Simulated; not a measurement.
Free-standing sheet of AlN (a trial structure of the honeycomb type), relaxed with PBE+D3(BJ):

```yaml
crystal:
  lattice:
    - [3.12143, 0.00000, 0.00000]
    - [-1.56072, 2.70324, 0.00000]
    - [0.00000, 0.00000, 28.00000]
  periodic: [true, true, false]
  atoms:
    - { symbol: Al, position: [0.33333, 0.66667, 0.50000] }
    - { symbol: N, position: [0.66667, 0.33333, 0.50000] }
```

The first numbers come from DFT PBE+D3(BJ), scalar-relativistic, plane waves, PAW. Settings: cutoff 420 eV, Γ-centred mesh 9×9×1 on the computed 2-atom cell, Gaussian smearing of 0.02 eV; no spin polarisation. The sheet is isolated along c (Coulomb cut-off).

```
Band gap on the sampled k points                  : 2.92 eV
Least direct gap                                  : 3.63 eV
Ionisation potential from the Kohn-Sham band edge : 5.32 eV
Electron affinity from the Kohn-Sham band edge    : 2.40 eV
```

Q: What does r2SCAN give at the same atoms (9×9×1 mesh, 500 eV)?

A: Band gap on the sampled k points 3.42 eV; least direct gap 4.13 eV; ionisation potential from the Kohn-Sham band edge 5.55 eV; electron affinity from the Kohn-Sham band edge 2.13 eV.

Q: What does PBE+D3(BJ) with spin-orbit coupling give at the same atoms (9×9×1 mesh, 420 eV)?

A: Band gap on the sampled k points 2.92 eV; least direct gap 3.62 eV; ionisation potential from the Kohn-Sham band edge 5.32 eV; electron affinity from the Kohn-Sham band edge 2.40 eV.

Wall time of the runs with 2 atoms in the input: r2SCAN single point, 15 s; PBE+D3(BJ) single point with spin-orbit coupling, 34 s; PBE+D3(BJ) single point, 60 s. They ran on one thread (processor not recorded). Each time covers all that its run computed. The program was a development build.
